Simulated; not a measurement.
## Sb, A15: geometry optimisation

These are results of DFT, revPBE, plane waves (420 eV) with PAW, scalar-relativistic, not measurements. The PAW files were generated under PBE, with cores re-solved for the functional.

k-point mesh 4×4×4, Fermi-Dirac smearing 0.1 eV, no spin polarisation. Cell and atoms relax.

Starting structure:

```yaml
crystal:
  lattice:
    - [6.0135035706, 0.0, 0.0]
    - [0.0, 6.0135035706, 0.0]
    - [0.0, 0.0, 6.0135035706]
  atoms:
    - { symbol: Sb, position: [0.0, 0.0, 0.0] }
    - { symbol: Sb, position: [0.5, 0.5, 0.5] }
    - { symbol: Sb, position: [0.25, 0.0, 0.5] }
    - { symbol: Sb, position: [0.75, 0.0, 0.5] }
    - { symbol: Sb, position: [0.5, 0.25, 0.0] }
    - { symbol: Sb, position: [0.5, 0.75, 0.0] }
    - { symbol: Sb, position: [0.0, 0.5, 0.25] }
    - { symbol: Sb, position: [0.0, 0.5, 0.75] }
hamiltonian:
  xc: revpbe
  pseudopotentials:
    kind: paw
    paw:
      Sb: "pseudopotentials/Sb.paw"
basis:
  ecutwfc: 420
  fft_grid_basis: typed
kpoints:
  mp_grid: { grid: [4, 4, 4], shift: [0, 0, 0] }
magnetization:
  spin_polarized: false
scf:
  occupations: { method: fermi_dirac, width: 0.1 }
relax:
  max_steps: 60
  f_tol: 0.01
  cell: {}
```

Q: The pressure at the start is 2.8 GPa. By how much does the volume change?

A: From 27.18 to 28.51 Å³ per atom, 4.9 %. The final cell has a = 6.110 Å.

Q: How much energy does the relaxation gain?

A: 11.0 meV per atom.

Timing: the revPBE relaxation behind this (8 atoms in its input) took 13 s on 4 threads of Arm Neoverse V1, with a peak memory of 0.78 GiB. Command: `dft run input.yaml --threads 4 --pin off --max-ram 8192MiB --backend cpu --events-out ev --progress --plain --runs-dir out`. The host was shared, so the time is rough. The program was a development build.
